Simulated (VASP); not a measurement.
CdGeAs$_{2}$ (II-IV-V2 ordering on zincblende lattice): a PBEsol single-point calculation in VASP

INCAR

```
ISMEAR = -1
LASPH = .TRUE.
LELF = .TRUE.
NBANDS = 26
SIGMA = 0.02
ENCUT = 520
LWAVE = .FALSE.
NELM = 120
EDIFF = 1E-7
NSW = 0
GGA = PS
LCHARG = .TRUE.
LREAL = .FALSE.
PREC = Accurate
ISIF = 2
IBRION = -1
```

KPOINTS

```
KPOINTS created by Atomic Simulation Environment
0
Gamma
8 8 8
0 0 0
```

KPOINTS_OPT

```
special points
9
Reciprocal
0.0000000000 0.0000000000 0.0000000000 1
0.5000000000 0.0000000000 0.0000000000 1
0.5000000000 0.1874121118 -0.1874121118 1
0.8125878882 0.5000000000 0.1874121118 1
0.5000000000 0.5000000000 0.5000000000 1
0.3437060559 0.0000000000 -0.3437060559 1
0.6562939441 0.3437060559 0.0000000000 1
0.5000000000 0.5000000000 0.0000000000 1
0.6562939441 0.6562939441 0.1874121118 1
```

POSCAR

```
Cd Ge As
 1.0000000000000000
     2.0931546062453590    1.2084833753877504    6.8506798495330701
    -2.0931546062453590    1.2084833753877504    6.8506798495330701
    -0.0000000000000000   -2.4169667507260391    6.8506798495417955
 Cd  Ge  As
   1   1   2
Cartesian
  2.0931546062453590  1.2084833753879705  6.9419596893810498
  0.0000000000000000  0.0000000000244242 10.1486033842752814
  0.0000000000000000  0.0000000000187170  7.7770472884192587
 -0.0000000000000001  0.0000000000431975 17.9491386975213629
```

VASP ran with the recommended PBE PAW datasets (36 valence electrons in the cell).

Command

```
mpirun -np 1 vasp_std
```

OSZICAR

```
N       E                     dE             d eps       ncg     rms          rms(c)
DAV:   1     0.283903414278E+03    0.28390E+03   -0.17107E+04  4090   0.222E+03
DAV:   2     0.190561349602E+02   -0.26485E+03   -0.25468E+03  3480   0.603E+02
DAV:   3    -0.152821529329E+02   -0.34338E+02   -0.34020E+02  4148   0.131E+02
DAV:   4    -0.166299776048E+02   -0.13478E+01   -0.13460E+01  3872   0.271E+01
DAV:   5    -0.166538561665E+02   -0.23879E-01   -0.23875E-01  4104   0.399E+00    0.663E+00
DAV:   6    -0.161556174041E+02    0.49824E+00   -0.10093E+00  3978   0.989E+00    0.470E+00
DAV:   7    -0.161256276168E+02    0.29990E-01   -0.33636E-01  3612   0.320E+00    0.214E+00
DAV:   8    -0.161200113186E+02    0.56163E-02   -0.41869E-02  3900   0.197E+00    0.306E-01
DAV:   9    -0.161195009779E+02    0.51034E-03   -0.37239E-03  3984   0.614E-01    0.105E-01
DAV:  10    -0.161195905323E+02   -0.89554E-04   -0.50101E-04  3990   0.127E-01    0.471E-02
DAV:  11    -0.161196330160E+02   -0.42484E-04   -0.13626E-04  3802   0.986E-02    0.182E-02
DAV:  12    -0.161196404160E+02   -0.74000E-05   -0.32232E-05  3674   0.446E-02    0.767E-03
DAV:  13    -0.161196418552E+02   -0.14392E-05   -0.35951E-06  3984   0.156E-02    0.193E-03
DAV:  14    -0.161196419338E+02   -0.78639E-07   -0.44262E-07  3778   0.400E-03
   1 F= -.16119642E+02 E0= -.16119010E+02  d E =-.126379E-02
       N       E                     dE             ncg
DAV:   1     0.458741682738E+04   -0.85062E+04      564
DAV:   2     0.224488361690E+04   -0.23425E+04      502
DAV:   3     0.194482942844E+04   -0.30005E+03      544
DAV:   4     0.193274498918E+04   -0.12084E+02      550
DAV:   5     0.193252757291E+04   -0.21742E+00      556
DAV:   6     0.193252164919E+04   -0.59237E-02      558
DAV:   7     0.193252138608E+04   -0.26310E-03      570
DAV:   8     0.193252137505E+04   -0.11028E-04      556
DAV:   9     0.193252137436E+04   -0.69881E-06      464
DAV:  10     0.193252137434E+04   -0.20234E-07      304
```

From OUTCAR

```
k-points           NKPTS =     65   k-points in BZ     NKDIM =     65   number of bands    NBANDS=     26

   NELECT =      36.0000    total number of electrons

   dimension x,y,z NGX =    54 NGY =   54 NGZ =   54
   dimension x,y,z NGXF=   108 NGYF=  108 NGZF=  108

  energy-cutoff  :      520.00
  volume of cell :      103.97
      direct lattice vectors                 reciprocal lattice vectors
     2.093154606  1.208483375  6.850679850     0.238873898  0.137913909  0.048656971
    -2.093154606  1.208483375  6.850679850    -0.238873898  0.137913909  0.048656971
     0.000000000 -2.416966751  6.850679850     0.000000000 -0.275827819  0.048656971

 k-points in reciprocal lattice and weights: KPOINTS created by Atomic Simulation Env
   0.00000000  0.00000000  0.00000000       0.002
   0.12500000  0.00000000  0.00000000       0.012
   0.25000000  0.00000000  0.00000000       0.012
   0.37500000  0.00000000 -0.00000000       0.012
   0.50000000  0.00000000  0.00000000       0.006
   0.12500000  0.12500000  0.00000000       0.012
   0.25000000  0.12500000 -0.00000000       0.023
   0.37500000  0.12500000  0.00000000       0.023
   ...

 E-fermi :   2.8083

 k-point     1 :       0.0000    0.0000    0.0000
  band No.  band energies     occupation
      1     -22.2819      2.00000
      2     -22.2819      2.00000
      3     -22.2617      2.00000
      4     -22.2444      2.00000
      5     -22.2444      2.00000
      6     -10.0470      2.00000
      7      -8.3212      2.00000
      8      -5.7897      2.00000
      9      -5.7897      2.00000
     10      -5.4463      2.00000
     11      -5.4463      2.00000
     12      -5.4108      2.00000
     13      -4.2436      2.00000
     14       0.8378      2.00000
     15       0.8378      2.00000
     16       0.9834      2.00000
     17       2.3399      2.00000
     18       3.2337      0.00000
     19       3.2337      0.00000
     20       4.4292      0.00000
     21       5.1500      0.00000
     22       5.1500      0.00000
     23       6.3747      0.00000
     24       8.3059      0.00000
     25       8.3059      0.00000
     26       9.2962      0.00000

 k-point     2 :       0.1250    0.0000    0.0000
  band No.  band energies     occupation
      1     -22.2822      2.00000
      2     -22.2813      2.00000
      3     -22.2613      2.00000
      4     -22.2447      2.00000
      5     -22.2445      2.00000
      6      -9.9191      2.00000
      7      -8.2799      2.00000
      8      -5.7709      2.00000
      9      -5.7650      2.00000
     10      -5.4811      2.00000
     11      -5.4463      2.00000
     12      -5.3661      2.00000
     13      -4.2491      2.00000
     14      -0.4994      2.00000
     15       0.6244      2.00000
     16       1.5487      2.00000
     17       2.1730      2.00000
     18       2.8339      0.43482
     19       2.9382      0.00301
     20       4.9930      0.00000
     21       5.2656      0.00000
     22       5.5857      0.00000
     23       6.7813      0.00000
     24       7.8738      0.00000
     25       8.7351      0.00000
     26       9.9383      0.00000

 k-point     3 :       0.2500    0.0000    0.0000
  band No.  band energies     occupation
      1     -22.2828      2.00000
      2     -22.2799      2.00000
      3     -22.2603      2.00000
      4     -22.2454      2.00000
      5     -22.2447      2.00000
      6      -9.5573      2.00000
      7      -8.1944      2.00000
      8      -5.7415      2.00000
      9      -5.7085      2.00000
     10      -5.5090      2.00000
     11      -5.4408      2.00000
     12      -5.3138      2.00000
     13      -4.3813      2.00000
     14      -1.3612      2.00000
     15       0.2096      2.00000
     16       0.3230      2.00000
     17       1.3282      2.00000
     18       2.3624      2.00000
     19       3.3650      0.00000
     20       5.3117      0.00000
     21       6.1705      0.00000
     22       6.5019      0.00000
     23       6.9744      0.00000
     24       8.1837      0.00000
     25       9.4150      0.00000
     26       9.6853      0.00000

 k-point     4 :       0.3750    0.0000   -0.0000
  band No.  band energies     occupation
      1     -22.2835      2.00000
      2     -22.2784      2.00000
      3     -22.2593      2.00000
      4     -22.2461      2.00000
      5     -22.2449      2.00000
      6      -9.0562      2.00000
      7      -8.1581      2.00000
      8      -5.8298      2.00000
      9      -5.6607      2.00000
     10      -5.5505      2.00000
     11      -5.4234      2.00000
     12      -5.3675      2.00000
     13      -4.4715      2.00000
     14      -1.4160      2.00000
     15      -0.8191      2.00000
     16      -0.1191      2.00000
     17       0.3957      2.00000
     18       1.8885      2.00000
     19       3.3689      0.00000
     20       5.8098      0.00000
     21       6.3693      0.00000
     22       7.2565      0.00000
     23       7.4861      0.00000
     24       8.1327      0.00000
     25       9.2210      0.00000
     26       9.9381      0.00000

 k-point     5 :       0.5000    0.0000    0.0000
  band No.  band energies     occupation
      1     -22.2838      2.00000
      2     -22.2778      2.00000
      3     -22.2588      2.00000
      4     -22.2464      2.00000
      5     -22.2450      2.00000
      6      -8.7370      2.00000
      7      -8.2057      2.00000
      8      -6.0039      2.00000
      9      -5.6449      2.00000
     10      -5.5936      2.00000
     11      -5.4110      2.00000
     12      -5.3918      2.00000
     13      -4.3655      2.00000
     14      -1.5487      2.00000
     15      -0.8630      2.00000
     16      -0.2384      2.00000
     17      -0.2189      2.00000
     18       1.7105      2.00000
     19       3.3173      0.00000
     20       6.0085      0.00000
     21       6.3591      0.00000
     22       7.5111      0.00000
     23       7.7400      0.00000
     24       7.8634      0.00000
     25       8.8114      0.00000
     26      10.4436      0.00000

 k-point     6 :       0.1250    0.1250    0.0000
  band No.  band energies     occupation
      1     -22.2822      2.00000
      2     -22.2813      2.00000
      3     -22.2613      2.00000
      4     -22.2447      2.00000
      5     -22.2445      2.00000
      6      -9.9140      2.00000
      7      -8.2894      2.00000
      8      -5.7693      2.00000
      9      -5.7648      2.00000
     10      -5.4977      2.00000
     11      -5.4460      2.00000
     12      -5.3903      2.00000
     13      -4.1792      2.00000
     14      -0.4967      2.00000
     15       0.5916      2.00000
     16       1.4695      2.00000
     17       2.3095      2.00000
     18       2.6480      1.99934
     19       3.0524      0.00001
     20       4.9513      0.00000
     21       5.4275      0.00000
     22       5.4715      0.00000
     23       6.8055      0.00000
     24       7.9373      0.00000
     25       8.7189      0.00000
     26       9.7544      0.00000

 k-point     7 :       0.2500    0.1250   -0.0000
  band No.  band energies     occupation
      1     -22.2825      2.00000
      2     -22.2804      2.00000
      3     -22.2606      2.00000
      4     -22.2452      2.00000
      5     -22.2447      2.00000
      6      -9.6644      2.00000
      7      -8.2307      2.00000
      8      -5.7467      2.00000
      9      -5.7197      2.00000
     10      -5.5261      2.00000
     11      -5.4487      2.00000
     12      -5.3578      2.00000
     13      -4.2304      2.00000
     14      -1.1516      2.00000
     15       0.0343      2.00000
     16       0.7603      2.00000
     17       1.7301      2.00000
     18       2.4219      2.00000
     19       3.4574      0.00000
     20       4.9777      0.00000
     21       5.9109      0.00000
     22       6.2131      0.00000
     23       7.4524      0.00000
     24       7.8071      0.00000
     25       8.8681      0.00000
     26       9.5921      0.00000

 k-point     8 :       0.3750    0.1250    0.0000
  band No.  band energies     occupation
      1     -22.2830      2.00000
      2     -22.2791      2.00000
      3     -22.2596      2.00000
      4     -22.2458      2.00000
      5     -22.2449      2.00000
      6      -9.2221      2.00000
      7      -8.1677      2.00000
      8      -5.7779      2.00000
      9      -5.6748      2.00000
     10      -5.5119      2.00000
     11      -5.4643      2.00000
     12      -5.3341      2.00000
     13      -4.4389      2.00000
     14      -1.3548      2.00000
     15      -0.7495      2.00000
     16      -0.0157      2.00000
     17       0.7808      2.00000
     18       1.8216      2.00000
     19       4.0297      0.00000
     20       5.2180      0.00000
     21       6.5200      0.00000
     22       6.9740      0.00000
     23       7.4041      0.00000
     24       8.0117      0.00000
     25       9.0131      0.00000
     26       9.7315      0.00000

 ...

  Total       -0.4289510     -0.4289510     -0.1946260     -0.0000000      0.0000000     -0.0000000
  in kB       -6.6098459     -6.6098459     -2.9990561     -0.0000000      0.0000000     -0.0000000
  external PRESSURE =      -5.4062493 kB  Pullay stress =       0.0000000 kB

 POSITION                                       TOTAL-FORCE (eV/Angst)
 -----------------------------------------------------------------------------------
      0.00000      0.00000      0.09128         0.000000     -0.000000     -0.037999
      0.00000      0.00000     10.14860         0.000000      0.000000      0.139349
      0.00000      0.00000      7.77705         0.000000     -0.000000     -0.192023
      0.00000      0.00000     17.94914         0.000000      0.000000      0.090673
 -----------------------------------------------------------------------------------
    total drift:                                0.000000     -0.000000      0.000380

  FREE ENERGIE OF THE ION-ELECTRON SYSTEM (eV)
  ---------------------------------------------------
  free  energy   TOTEN  =       -16.1196419338 eV

  energy  without entropy=      -16.1183781467  energy(sigma->0) =      -16.11901004
```

The gap between bands v and c is -0.77 eV (bands overlap: a metal). The least direct gap is 0.00 eV and the pressure is -0.5 GPa. The largest force is 0.19 eV/Å.

Band v is the last that the valence electrons fill when counted band by band, and c is the next.

The run took about 6.5 min on one core of a shared host (Intel Xeon Platinum 8488C) and held 0.51 GiB at most.
